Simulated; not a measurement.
Method: DFT PBE, scalar-relativistic, plane waves, PAW. Settings: cutoff 420 eV, Γ-centred meshes spaced at most about 0.3 Å⁻¹, and about 0.25 Å⁻¹ or finer for metals (2π included), Gaussian smearing. No spin polarisation.

Temperature and zero-point effects are left out.

Compare these two cells of Bi2Te5, each relaxed at this level.

A.

```yaml
crystal:
  lattice:
    - [2.31645, 1.33740, 13.68048]
    - [-2.31645, 1.33740, 13.68048]
    - [0.00000, -2.67481, 13.68048]
  atoms:
    - { symbol: Bi, position: [0.24420, 0.24420, 0.24420] }
    - { symbol: Bi, position: [0.75580, 0.75580, 0.75580] }
    - { symbol: Te, position: [0.62486, 0.62486, 0.62486] }
    - { symbol: Te, position: [0.12730, 0.12730, 0.12730] }
    - { symbol: Te, position: [0.37514, 0.37514, 0.37514] }
    - { symbol: Te, position: [0.87270, 0.87270, 0.87270] }
    - { symbol: Te, position: [0.00000, 0.00000, 0.00000] }
```

B.

```yaml
crystal:
  lattice:
    - [-4.08068, 4.08068, 4.06768]
    - [4.08068, -4.08068, 4.06768]
    - [4.08068, 4.08068, -4.06768]
  atoms:
    - { symbol: Bi, position: [0.25000, 0.75000, 0.50000] }
    - { symbol: Bi, position: [0.75000, 0.25000, 0.50000] }
    - { symbol: Te, position: [0.69273, 0.20966, 0.90240] }
    - { symbol: Te, position: [0.30727, 0.79034, 0.09760] }
    - { symbol: Te, position: [0.79034, 0.69273, 0.48307] }
    - { symbol: Te, position: [0.20966, 0.30727, 0.51693] }
    - { symbol: Te, position: [0.00000, 0.00000, 0.00000] }
```

**Question.** Which is lower in energy, and by how much?

**Answer.** A is lower, by 47 meV/atom. A has space group R-3m (No. 166), 36.3 Å³/atom and no gap on its mesh; B has space group I4/m (No. 87), 38.7 Å³/atom and no gap. Counting Te atoms around Bi (those within 1.25 times the shortest such distance or 1.15 times the sum of covalent radii), A has Bi 6 and B has Bi 4. B holds Te–Te units of three or more atoms (shortest 3.04 Å); in A the shortest Te–Te distance is 3.18 Å, near bonding range too. In A, Bi is surrounded by 3 Te at 3.10 Å and 3 Te at 3.31 Å; Te on a site of symmetry 3m is surrounded by 3 Te at 3.18 Å and 3 Bi at 3.31 Å; around Te on a second site of symmetry 3m lie 3 Bi at 3.10 Å; 1 more site not described. In B, Bi is surrounded by 4 Te at 3.09 Å; around Te on a site of symmetry m lie 1 Te at 3.04 Å and 2 Bi at 3.09 Å; Te on a site of symmetry 4/m is surrounded by 4 Te at 3.04 Å. Both come from invented guesses. The lowest form computed isn't among them: it has space group R-3m (No. 166), 34.1 Å³/atom and lies 17 meV/atom below the best shown.

No dispersion correction is applied, so the spacing and binding between layers, chains or molecules are poorly described (R-3m), and this can change margins and order among such cells. Spin–orbit coupling, which can matter for Bi and Te, is left out. Cells relaxed within their symmetry can be saddle points. Some candidate types were left out of the draw beforehand, so a known form may be missing.
